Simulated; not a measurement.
An input:

```yaml
crystal:
  lattice:
    - [-1.5961960365, 1.5961960365, 1.5961960365]
    - [1.5961960365, -1.5961960365, 1.5961960365]
    - [1.5961960365, 1.5961960365, -1.5961960365]
  atoms:
    - { symbol: Ir, position: [0.0, 0.0, 0.0] }
hamiltonian:
  xc: pbe
  pseudopotentials:
    kind: paw
    paw:
      Ir: "pseudopotentials/Ir.paw"
basis:
  ecutwfc: 420
  fft_grid_basis: typed
kpoints:
  mp_grid: { grid: [16, 16, 16], shift: [0, 0, 0] }
magnetization:
  spin_polarized: false
scf:
  occupations: { method: fermi_dirac, width: 0.1 }
  lower_state_search: "off"
output:
  stress: true
  write_density: true
  write_potential: true
  elf: true
  volumetric_format: npy
```

Output

```
Engine: dft, x86_64-unknown-linux-gnu
Pseudopotentials: kind: paw
Pseudopotential: Ir, paw, valence charge 17, recommended cutoff 420 eV (normal) 
Functional definition: PBE
  parameter kappa = 0.804
  parameter beta = 0.06672455060314922
  exchange = pbe_x(kappa = kappa, mu = beta*pi^2/3)
  correlation = pbe_c(beta = beta)
Crystal: 1 atoms, lattice volume = 16.267 Å³
Basis set: ecut = 420 eV, 321 PW (Γ)
Bands: 13, of which v1, the nominal top of the filled ones, is band 9 counted from 1 (8 counted from 0)
Symmetry: 48 space group operations
Space group: Im-3m (ITA 229), of the structure as read, at distance tolerance 2.5e-5 Å
k-points: 145 of 4096
Non-local potential: Ir, projectors of the file, l = 0: 3, l = 1: 2, l = 2: 2, l = 3: 1
PAW form: soft (Blöchl's): semilocal exchange-correlation on the pseudo side does not see the compensation charge
PAW one-centre angular grid: Ir, 590 points (default); XC on 64 Gauss nodes
Initial density: superposition of atomic densities (neutral atoms: chi_scale 0, normalization atom), corrected by the library's trained network
Initial wavefunctions: pseudopotential atomic-orbital guess
Functional: x = pbe(κ = 0.804, μ = 0.2195149727645171), c = pbe(β = 0.06672455060314922)
SCF iter   1: F=—  HF=-11934.628931 eV  |F-HF|=—  |Δ(HF+E_count)|=         —  Δρ=6.17e-3  dr2=1.52e-3  ethr=1.77e-3  ⟨swp⟩=5.0  Hψ=9639  notcnv=0
SCF iter   2: F=—  HF=-11934.629601 eV  |F-HF|=—  |Δ(HF+E_count)|=   6.70e-4  Δρ=2.99e-3  dr2=2.76e-4  ethr=8.93e-6  ⟨swp⟩=2.3  Hψ=3745  notcnv=0
SCF iter   3: F=—  HF=-11934.629878 eV  |F-HF|=—  |Δ(HF+E_count)|=   2.77e-4  Δρ=8.99e-4  dr2=4.32e-5  ethr=1.62e-6  ⟨swp⟩=2.2  Hψ=2472  notcnv=0
SCF iter   4: F=—  HF=-11934.629902 eV  |F-HF|=—  |Δ(HF+E_count)|=   2.36e-5  Δρ=8.12e-5  dr2=2.78e-7  ethr=2.54e-7  ⟨swp⟩=2.1  Hψ=2632  notcnv=0
iter 5 did not close the SCF: its close was put off for the readings that it lacked (scf_convergence_deferred on its scf_iter line)
SCF iter   5: F=-11934.629902 eV  HF=-11934.629902 eV  |F-HF|=1.62e-10  |Δ(HF+E_count)|=   2.93e-7  Δρ=9.37e-6  dr2=4.89e-9  ethr=1.63e-9  ⟨swp⟩=2.2  Hψ=2606  notcnv=0
SCF iter   6: F=-11934.629902 eV  HF=-11934.629902 eV  |F-HF|=2.60e-10  |Δ(HF+E_count)|=  6.20e-10  Δρ=2.97e-6  dr2=5.98e-10  ethr=2.88e-11  ⟨swp⟩=4.1  Hψ=8922  notcnv=0
SCF 1 converged in 6 iterations: F = -11934.629902 eV  dr2 = 5.98e-10
SCF converged after 6 iterations
Free energy (F): -11934.629902 eV
Harris-Foulkes:  -11934.629902 eV  (|F-HF|=2.60e-10)
Internal energy: -11934.545429 eV  (E = F + TS)
E sigma→0 (E₀):  -11934.587666 eV
Entropy (-TS):   -0.084472 eV (-84.472 meV/atom)
Fermi energy:    21.400445 eV
--- Per-component energies (eV) ---
  E_band       = -141.683316
  E_kinetic    = 619.913907
  E_local      = -1226.892281  (includes V_loc(G=0)·N_el)
  E_nonlocal   = 73.144864
  E_hartree    = 460.812353
  E_xc         = -266.137197
  E_vxc        = -297.594197  (∫ρ·V_xc dr)
  E_paw        = -9223.394487  (= ΣΔE_a)
  E_vpaw       = -231.880851  (= ΣTr[D̂ρ^β])
  E_aug_tail   = 0.000060  (compensation charges beyond the density's cutoff)
  E_ewald      = -2371.992649
  E_smearing   = -0.084472  (= −TS)
  E_closure    = 0.000000  (closes the sum)
  Σ components = -11934.629902   (vs F -11934.629902, Δ=0.00e0)
--- Stress (GPa, compression-positive) ---
      -19.218173      -0.000000      -0.000000
        0.000000     -19.218173       0.000000
       -0.000000       0.000000     -19.218173
  P = ⅓ Tr σ = -19.2182 GPa (-192.182 kbar)
--- Band table (eV; the first three rows and the last of 145) ---
  k-point 0: bands = ["-70.6958", "-27.3097", "-27.3097", "-27.3097", "11.9115", "18.3807", "18.3807", "18.3807", "20.9797", "20.9797", "37.6373", "37.6373", "37.6373"]
  k-point 1: bands = ["-70.6944", "-27.3289", "-27.3163", "-27.3096", "12.0716", "18.3120", "18.3774", "18.5147", "20.8879", "20.9842", "37.7232", "37.8156", "37.8798"]
  k-point 2: bands = ["-70.6904", "-27.3832", "-27.3351", "-27.3093", "12.5346", "18.1219", "18.3521", "18.9098", "20.6852", "21.0010", "37.8520", "38.1025", "38.5852"]
  k-point 144: bands = ["-70.6287", "-27.6720", "-27.6720", "-27.6720", "15.5053", "15.5053", "22.6959", "22.6959", "22.6959", "28.8561", "28.8561", "28.8561", "34.3429"]
```

Command:

```sh
dft run input.yaml --threads 1 --pin off --max-ram 3584MiB --backend cpu --events-out ev --progress --plain --runs-dir out
```

On 1 thread of Intel(R) Xeon(R) Platinum 8259CL CPU @ 2.50GHz (Skylake/Cascade Lake) (shared host) this took about 3.9 s of wall time and 3.5 s of CPU time.
